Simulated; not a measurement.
GdBr3 in the BiF3-type structure, explained

Method: PBE+U (U_eff = 6 eV on Gd 4f), scalar-relativistic; collinear spin; PAW, 420 eV, Γ-centred 6×6×6 mesh, 0.05 eV Gaussian smearing. The datasets are the program's generated set soft_2.

This is a trial structure; measured cells of the compound in the Crystallography Open Database are in space group C2/m.

The relaxed structure (symmetry read at 0.01 Å). Symmetry: Fm-3m, No. 225, cubic system. Conventional cell: a = 7.435 Å, b = 7.435 Å, c = 7.435 Å, α = 90.00°, β = 90.00°, γ = 90.00°. Gd (site symmetry m-3m) has 8 Br at 3.22 Å as nearest neighbours. Br (site symmetry m-3m) is surrounded by 8 Br at 3.22 Å. Around Br (site symmetry -43m) lie 4 Gd at 3.22 Å and 4 Br at 3.22 Å. (Neighbours are counted to 15 % beyond the shortest distance.)

Q: Should it be a metal or an insulator?

A: Formal charges Gd³⁺, Br⁻ leave Gd³⁺ with an open 4f⁷ shell. A part-filled shell gives a gap only if something splits it: here on each such atom exchange fills one spin channel and leaves the other empty, so the half-filled shell acts almost as a closed one, and the gap is 1.36 eV.

Q: What kind of gap is it?

A: It is indirect: 1.36 eV, against 1.76 eV for the smallest direct gap. Within 0.6 eV of the edges the projected states are 92 % Br 4p at the top of the valence band and 95 % Gd 5d at the bottom of the conduction band. The lowest excitation takes an electron from Br back to Gd, as in polar semiconductors.

Q: What moment should the f shell carry?

A: Hund's first rule gives Gd³⁺ with 7 f electrons 7 unpaired spins, a spin moment of 7 μB; the run has 7.06 μB on Gd (atomic spheres) and 7.03 f electrons on orthogonalised orbitals. The moment is close to the ion's, so in this run the shell is localised and nearly fully polarised.

Q: How ionic is it?

A: Bader charges against formal ones: Gd +2.01 (+3), Br −0.67 (−1). The cations give up 67 % of the formal charge; Bader charges stay under formal ones because the anions' density reaches into the cations' basins.

Q: How stiff is it, in energy terms?

A: B0·V0 = 51.5 GPa × 25.69 Å³ = 8.26 eV/atom sets the scale: near the minimum ΔE ≈ ½ B0 V0 x², with x = V/V0 − 1, and a pressure of 0.5 GPa squeezes the volume by about 1 %. At the ends of the curve: x = −5.5 % predicts 12.5 meV/atom and the run gives 13.9; x = +10.0 % predicts 41.3 meV/atom and the run gives 34.7. Compression costs more and expansion less than the parabola says, since the crystal stiffens as it shrinks; B0′ measures that.

All results together:

| Quantity | Value |
| --- | --- |
| Volume | 25.69 Å³/atom |
| Band gap | 1.36 eV |
| Smallest direct gap | 1.76 eV (over both spins) |
| Magnetic state | ferromagnetic |
| Site spin moments | Gd 7.06 μB |
| Spin moment of the cell | 7.00 μB |
| Bader charges | Gd 2.01; Br -0.63, -0.69 e |
| f electrons (orthogonalised atomic orbitals) | Gd 7.03 |
| Bulk modulus (Birch–Murnaghan) | 52 GPa |
| Pressure derivative B0′ | 4.5 |
| Elastically stable | no (eigenvalue of -5.5 GPa) |

These numbers lack spin–orbit coupling. The run wasn't fully tested for a lower electronic state. Site moments are of spin, integrated over atomic spheres. A displaced or strained copy of the relaxed cell lay 1.1 meV/atom lower, so the structure isn't a true minimum at this level.

Cost: 10 of the runs behind this (inputs of 4 atoms) took 6.9 to 72 s of wall time each (median 8 s), on 2 threads of Arm Neoverse V2. For example: PBE+U single point (8 runs), 6.9 to 14 s each; PBE+U elastic-constant run, 72 s. Launch command: `dft run input.yaml --threads 2 --pin off --max-ram 2662MiB --backend cpu --events-out ev --progress --plain --runs-dir out`. This isn't a like-for-like benchmark. The hosts were shared with other jobs. The program was a development build.
